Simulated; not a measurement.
LiBr: vibrational free energy, entropy and heat capacity

Computed with DFT PBE, scalar-relativistic, plane waves, PAW. Settings: 420 eV plane-wave cutoff, Γ-centred 4×4×6 mesh, fixed occupations. No spin polarisation. Phonons by linear response, acoustic sum rule imposed.

The cell, relaxed at this level:
```
Li Br
1.0
     7.11004    0.00000    0.00000
     0.00000    7.11004    0.00000
     0.00000    0.00000    4.22943
Li Br
4 4
Direct
  0.66946 0.66946 0.00000
  0.16946 0.83054 0.50000
  0.83054 0.16946 0.50000
  0.33054 0.33054 0.00000
  0.80848 0.80848 0.50000
  0.19152 0.19152 0.50000
  0.69152 0.30848 0.00000
  0.30848 0.69152 0.00000
```

The cell was found from a structure generator's guess, not taken from experiment. The q mesh is coarse, so values between its points are rough. Modes under 40 cm⁻¹ are poorly fixed.

Force constants from linear response on a 1×1×2 q mesh, interpolated to a fine mesh.

Phonon density of states, in bins of 10 cm⁻¹:
```tsv
bin centre (cm⁻¹)	share of modes (%)
5	0.0
15	0.5
25	1.8
35	4.6
45	6.9
55	8.0
65	7.0
75	5.4
85	3.9
95	3.0
105	4.6
115	4.0
125	0.4
135	0.0
145	0.0
155	0.0
165	0.0
175	0.0
185	0.0
195	0.0
205	0.0
215	2.9
225	5.5
235	0.0
245	0.0
255	3.8
265	3.4
275	3.8
285	10.1
295	4.0
305	0.1
315	3.5
325	4.4
335	2.1
345	4.0
355	1.8
365	0.5
375	0.1
385	0.0
```

Q: What is the zero-point energy per atom?

A: 33.0 meV.

Q: How large are the vibrational entropy and heat capacity at 300 K?

A: S = 4.45 k_B and C_V = 2.77 k_B per atom, 92 % of the Dulong–Petit value.

Q: Tabulate them against temperature.

A:
```tsv
T (K)	F_vib (meV/atom)	S (k_B/atom)	C_V (k_B/atom)
100	25.8	1.85	1.81
200	2.9	3.37	2.53
300	-31.1	4.45	2.77
400	-73.1	5.26	2.86
500	-121.3	5.91	2.91
600	-174.6	6.44	2.94
700	-232.1	6.89	2.95
800	-293.2	7.29	2.96
900	-357.6	7.64	2.97
1000	-424.8	7.95	2.98
```

The PBE phonon run behind this took 5.8 min on one thread of Arm Neoverse V1, with a peak memory of 1.5 GiB. Command: `dft run input.yaml --threads 1 --pin off --max-ram 2560MiB --backend cpu --events-out ev --progress --plain --runs-dir out`. The host was shared with other jobs. The program was a development build.
